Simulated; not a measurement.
All numbers below come from an electronic-structure code, DFT PBE, scalar-relativistic, plane waves, PAW. Settings of the last relaxation (8-atom cell): 420 eV, 12×12×4 k points, Gaussian smearing of 0.10 eV, collinear spin.

Energies over the elements count from the elements' standard structures at the same level (N₂ as a molecule), with no fitted energy shifts.

**Question.** Suggest a trial structure for a tetragonal metal made of Al, Cr and N, with a formation energy near −1.02 eV/atom, a density near 3.62 g/cm³ and a net moment near 0.4 μB per atom, in a cell of 8 atoms.

**Answer.** Al₃CrN₄, space group P-4m2 (No. 115). Al on a site of symmetry -4m2 has 4 N at 1.90 Å; Al on a site of symmetry 2mm has 4 N at 1.90 Å; Cr has 4 N at 1.96 Å; N on its first site is surrounded by 4 Al at 1.90 Å; 1 more site not described.

```cif
data_structure
_symmetry_space_group_name_H-M 'P-4m2'
_symmetry_Int_Tables_number 115
_cell_length_a 3.0998
_cell_length_b 3.0998
_cell_length_c 9.0199
_cell_angle_alpha 90.000
_cell_angle_beta 90.000
_cell_angle_gamma 90.000
_cell_volume 86.67
loop_
_atom_site_label
_atom_site_type_symbol
_atom_site_symmetry_multiplicity
_atom_site_Wyckoff_symbol
_atom_site_fract_x
_atom_site_fract_y
_atom_site_fract_z
_atom_site_occupancy
Al1 Al 1 a 0.00000 0.00000 0.00000 1
Al2 Al 2 f 0.50000 0.50000 0.75480 1
Cr1 Cr 1 d 0.00000 0.00000 0.50000 1
N1 N 2 g 0.50000 0.00000 0.87753 1
N2 N 2 g 0.00000 0.50000 0.63367 1
```

The volume per atom is 10.83 Å³, the density is 3.62 g/cm³ and the formation energy is −1.02 eV/atom. The gap on the 12×12×4 mesh of the 8-atom cell is 0 eV (a metal). The net moment per atom is 0.37 μB and the moment by site is Cr 2.2 μB.

The cell was found from a structure generator's guess, not taken from experiment. Other answers may fit too; this one was computed.

Another magnetic order may lie lower. Symmetry constrained the relaxation, so the result can be a saddle point. Site moments count only spheres around the atoms; the net moment includes the space between them.

Wall-clock times with 8 atoms in the input, where recorded: PBE single point, 26 s; PBE cell relaxation (2 runs), 2.8 to 7.6 min each. They ran on one thread of Intel Xeon at 2.5 GHz (Skylake/Cascade Lake). Launch command: `dft run input.yaml --threads 1 --pin off --max-ram 2560MiB --backend cpu --events-out ev --progress --plain --runs-dir out`. This isn't a like-for-like benchmark. The hosts were shared, so the times are rough. The program was a development build.
